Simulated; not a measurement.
All numbers below come from an electronic-structure code, DFT PBE, scalar-relativistic, plane waves, PAW. All cells share a 420 eV cutoff and Γ-centred k meshes spaced about 0.3 Å⁻¹ or finer (0.25 for metals, 2π included). No spin polarisation in the final relaxations.

Temperature and zero-point effects are left out. All come from trial cells, and lower structures may exist.

Question: Which of these relaxed structures of Rb4CdS3 is the lowest in energy?
A.

Space group I4/mmm (No. 139). a = 6.473 Å, b = 6.473 Å, c = 15.217 Å, α = 90.00°, β = 90.00°, γ = 90.00°
```tsv
atom	site	symmetry	x	y	z
Rb	4c	mmm.	0.0000	0.5000	0.0000
Rb	4d	-4m2	0.0000	0.5000	0.2500
Cd	2b	4/mmm	0.5000	0.5000	0.0000
S	4e	4mm	0.0000	0.0000	0.3465
S	2a	4/mmm	0.0000	0.0000	0.0000
```

B.

Space group P4/mmm (No. 123). a = 6.409 Å, b = 6.409 Å, c = 10.730 Å, α = 90.00°, β = 90.00°, γ = 90.00°
```json
{"atom": "Rb", "site": "4i", "symmetry": "2mm.", "x": "0.0000", "y": "0.5000", "z": "0.8189"}
{"atom": "Cd", "site": "1c", "symmetry": "4/mmm", "x": "0.5000", "y": "0.5000", "z": "0.0000"}
{"atom": "S", "site": "2h", "symmetry": "4mm", "x": "0.5000", "y": "0.5000", "z": "0.7811"}
{"atom": "S", "site": "1a", "symmetry": "4/mmm", "x": "0.0000", "y": "0.0000", "z": "0.0000"}
```

C.

Space group R3m:H (No. 160). a = 9.384 Å, b = 9.384 Å, c = 15.455 Å, α = 90.00°, β = 90.00°, γ = 120.00°
```json
{"atom": "Rb", "site": "9b", "symmetry": ".m", "x": "0.1533", "y": "0.8467", "z": "0.1961"}
{"atom": "Rb", "site": "3a", "symmetry": "3m", "x": "0.3333", "y": "0.6667", "z": "0.0525"}
{"atom": "Cd", "site": "3a", "symmetry": "3m", "x": "0.3333", "y": "0.6667", "z": "0.6367"}
{"atom": "S", "site": "9b", "symmetry": ".m", "x": "0.1546", "y": "0.8454", "z": "0.9803"}
```

D.

Space group Pmm2 (No. 25). a = 4.707 Å, b = 5.046 Å, c = 12.044 Å, α = 90.00°, β = 90.00°, γ = 90.00°
```tsv
atom	site	symmetry	x	y	z
Rb	1a	mm2	0.0000	0.0000	0.3816
Rb	1b	mm2	0.0000	0.5000	0.8375
Rb	1d	mm2	0.5000	0.5000	0.1392
Rb	1c	mm2	0.5000	0.0000	0.6409
Cd	1a	mm2	0.0000	0.0000	0.0609
S	1b	mm2	0.0000	0.5000	0.5435
S	1d	mm2	0.5000	0.5000	0.4778
S	1c	mm2	0.5000	0.0000	0.9186
```

Answer: B. It has space group P4/mmm (No. 123); the next, C, with space group R3m (No. 160), lies 62 meV/atom higher. Counting S atoms around Cd and Rb (those within 1.25 times the shortest such distance or 1.15 times the sum of covalent radii; a plus sign parts nearer from farther groups), the lowest has Rb 2+2, Cd 2 and the next has Rb 3, Cd 3.

No dispersion correction is applied, so the spacing and binding between layers, chains or molecules are poorly described (P4/mmm), and this can change margins and order among such cells. With atoms moved at random, P4/mmm (by 114 meV/atom) fell into a lower structure. Without a clear test, and held by symmetry: R3m, I4/mmm and Pmm2.

Some types were kept out of the candidates beforehand, so the set may lack a known form.

Cost: 8 of the runs behind this (PBE cell relaxation; inputs of 8 atoms) needed 68 s to 16 min of wall time each (median 1.8 min), on one thread of Intel Xeon at 2.5 GHz (Skylake/Cascade Lake). Launch command: `dft run input.yaml --threads 1 --pin off --max-ram 2560MiB --backend cpu --events-out ev --progress --plain --runs-dir out`. The hosts were shared with other jobs. The program was a development build.
